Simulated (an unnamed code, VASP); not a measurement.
**Two plane-wave programs on BN**

File INCAR:

```
PREC     = Accurate       # precision mode
ENCUT    = 600            # plane-wave cutoff, eV
EDIFF    = 1E-6           # SCF threshold, eV
ISMEAR   = -1             # smearing method
SIGMA    = 0.05           # smearing width, eV
LREAL    = F              # projectors in reciprocal space
LASPH    = T              # aspherical terms in the spheres
NELM     = 100            # most SCF steps
ALGO     = Normal         # electronic algorithm
ISIF     = 3              # what is computed and relaxed
LWAVE    = F              # write WAVECAR
LCHARG   = F              # write CHGCAR
GGA      = PE             # functional
IBRION   = 2              # ionic algorithm
NSW      = 60             # ionic steps
EDIFFG   = -0.005         # ionic threshold
```

The input KPOINTS:

```
Automatic mesh
0
Gamma
  14 14 14
```

The input POSCAR:

```
BN
1.0
    2.7144176166      0.0000000000      0.0000000000
    0.0000000000      2.7144176166      0.0000000000
    0.0000000000      0.0000000000      2.7144176166
B N
1 1
Direct
    0.0000000000      0.0000000000      0.0000000000
    0.5000000000      0.5000000000      0.5000000000
```

Input for the unnamed code:

```yaml
crystal:
  lattice:
    - [2.7144176166, 0.0, 0.0]
    - [0.0, 2.7144176166, 0.0]
    - [0.0, 0.0, 2.7144176166]
  atoms:
    - { symbol: B, position: [0.0, 0.0, 0.0] }
    - { symbol: "N", position: [0.5, 0.5, 0.5] }
kpoints:
  mp_grid: { grid: [14, 14, 14] }
scf:
  occupations: { method: fermi_dirac, width: 0.05 }
hamiltonian:
  xc: pbe
  pseudopotentials: { kind: paw }
output:
  forces: true
  stress: true
  write_density: true
  write_potential: true
  elf: true
  volumetric_format: npy
relax:
  f_tol: 0.005
  max_steps: 40
  cell: {}
```

Alike in both runs: task relaxation of cell and atoms; functional PBE; k mesh 14 × 14 × 14; occupations fermi-dirac, width 0.05 eV; no spin polarisation.

|  | VASP | unnamed code |
| --- | --- | --- |
| version | VASP 6.6.1 | unnamed code |
| potentials or method | VASP PAW PBE potentials, release 64 (B, N) | PAW with the unnamed code's default frozen-core files, scalar-relativistic |
| plane-wave cutoff (eV) | 600 | 420 |
| valence electrons in the cell | 8 | 8 |

VASP gave:

```
relaxed volume (Å³/atom)                                     : 6.24
relaxed cell length with the largest relative difference (Å) : 2.320
energy change over the relaxation (meV/atom)                 : -709
```

Task: Which values does the unnamed code return?

Result: Relaxed volume (Å³/atom): 6.25; relaxed cell length with the largest relative difference (Å): 2.320; energy change over the relaxation (meV/atom): -702.

Caveats: the volume moved by over 15 % (VASP).

Cost of the runs:

|  | unnamed code | VASP |
| --- | --- | --- |
| wall time | 11 s | not given |
| run on | 1 thread | 1 core |
| processor | Arm Neoverse V1 | AMD EPYC 9R45 (Zen 5) |
| launch command | `dft run input.yaml --threads 1 --pin off --max-ram 2048MiB --backend cpu --events-out ev --progress --plain --runs-dir out` | `mpirun -np 1 vasp_std > vasp.out` |

Each time is that of a single run on a shared host, so it is rough. The unnamed code's time covers its whole relaxation, of 8 steps. The unnamed code was a development build.
